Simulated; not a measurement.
Computed with an electronic-structure code, DFT PBE, scalar-relativistic, plane waves, PAW. All cells share a 420 eV cutoff and Γ-centred k meshes spaced about 0.3 Å⁻¹ or finer (0.25 for metals, 2π included). No spin polarisation.

All energies are static (0 K, no zero-point motion).

Two forms of Zn3S4 were relaxed alike.

A. Space group I-4m2 (No. 119), tetragonal, a = 3.938 Å, c = 19.662 Å. Zn on a site of symmetry 2mm has 4 S at 2.31–2.39 Å; Zn on a site of symmetry -4m2 is surrounded by 4 S at 2.38 Å; around S on its first site lie 1 S at 2.06 Å and 2 Zn at 2.31 Å; around S on its second site lie 4 Zn at 2.38–2.39 Å.

B. Space group Cmm2 (No. 35), orthorhombic, a = 7.087 Å, b = 7.865 Å, c = 6.341 Å. Around Zn on a site of symmetry 2 lie 4 S at 2.34–2.47 Å; Zn on a site of symmetry mm2 is surrounded by 2 S at 2.12 Å; around S on its first site lie 1 S at 2.14 Å and 2 Zn at 2.47 Å; S on its second site has 1 Zn at 2.12 Å and 2 Zn at 2.34 Å.

Problem. Which is lower in energy, and by how much?

Solution. A is lower, by 144 meV/atom. A has space group I-4m2 (No. 119), 21.8 Å³/atom and a gap of 0.68 eV on its mesh; B has space group Cmm2 (No. 35), 25.2 Å³/atom and a gap of 1.41 eV. Counting S atoms around Zn (those within 1.25 times the shortest such distance or 1.15 times the sum of covalent radii, 1.27 where that leaves under three; a slash parts the counts of unlike sites), A has Zn 4 and B has Zn 2/4. A and B both hold S–S pairs. Both come from trial cells of a structure search, whose lowest cell (C2, 20.9 Å³/atom) lies 30 meV/atom below the lower of the two.

No dispersion correction is applied, so the spacing and binding between layers, chains or molecules are poorly described (Cmm2), and this can change margins and order among such cells. Kohn–Sham gaps at this level usually fall short of measured ones. With atoms moved at random, A (by 30 meV/atom) fell into a lower structure. B had no clear such test and can be a saddle point. Some structure types and database cells were kept out of the candidates from the start, so a known form may be missing.

Run times: 3 of the runs behind this (PBE cell relaxation; inputs of 7 atoms) took 65 s to 4.7 min of wall time each, on one thread of Arm Neoverse V1. Launch command: `dft run input.yaml --threads 1 --pin off --max-ram 2560MiB --backend cpu --events-out ev --progress --plain --runs-dir out`. The hosts were shared, and the program was a development build.
